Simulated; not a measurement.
The elements of this relaxed trial crystal are hidden behind letters.

```
lattice vectors (Å)
   3.9795    0.0000    0.0000
   0.0000    3.9795    0.0000
   0.0000    0.0000    8.4615
fractional positions
X 0.5000 0.0000 0.7115
X 0.0000 0.5000 0.2885
Z 0.5000 0.0000 0.2212
Z 0.0000 0.5000 0.7788
Z 0.5000 0.5000 0.0000
Z 0.0000 0.0000 0.0000
Q 0.5000 0.5000 0.5000
```

Level of theory: DFT PBE, scalar-relativistic, plane waves, PAW. Plane waves to 420 eV, an 8×8×4 mesh through Γ for the 7-atom cell and 0.10 eV Gaussian smearing; no spin polarisation.

- Space group: P-4m2 (No. 115)
- Conventional cell: a = 3.979 Å, c = 8.461 Å
- Volume per atom: 19.14 Å³
- Density: 4.97 g/cm³
- Energy over the elements: −0.60 eV/atom
- Gap on the 8×8×4 mesh of the 7-atom cell: 0 eV (a metal)

Energies are uncorrected and count from the elements' standard states at the same level.

**Question.** X is a d-block element of period 4, Z is a p-block element of period 4 and Q is a p-block element of period 3. Which elements are they?

**Answer.** X = Sc, Z = Ga, Q = S, so the formula is Sc2Ga4S. Density times volume gives a mean mass of 4.97 × 19.14/1.6605 = 57.3 u per atom, and this set has 57.3 u. Around Sc lie 2 S at 2.68 Å, 4 Ga at 2.87 Å and 4 Ga at 3.15 Å; Ga on a site of symmetry 2mm is surrounded by 4 Ga at 2.73 Å, 4 Sc at 2.87 Å and 2 S at 3.09 Å; around S lie 4 Sc at 2.68 Å and 4 Ga at 3.09 Å; 2 more sites not described. Other sets within the hints have nearly the same mass, so mass alone doesn't settle it; this one was computed.

A structure relaxed within its symmetry needn't be a true minimum. Another cell of the same search, in P-1, lies 69 meV/atom lower, so this cell isn't the stable form at this level.

Wall times with 7 atoms in the input, where recorded: PBE single point, 29 s; PBE cell relaxation (3 runs), 73 s to 8.2 min each. They ran on one thread of Intel Xeon Platinum 8488C (Sapphire Rapids). Launch command: `dft run input.yaml --threads 1 --pin off --max-ram 2560MiB --backend cpu --events-out ev --progress --plain --runs-dir out`. This isn't a like-for-like benchmark. The hosts were shared, so the times are rough. The program was a development build.
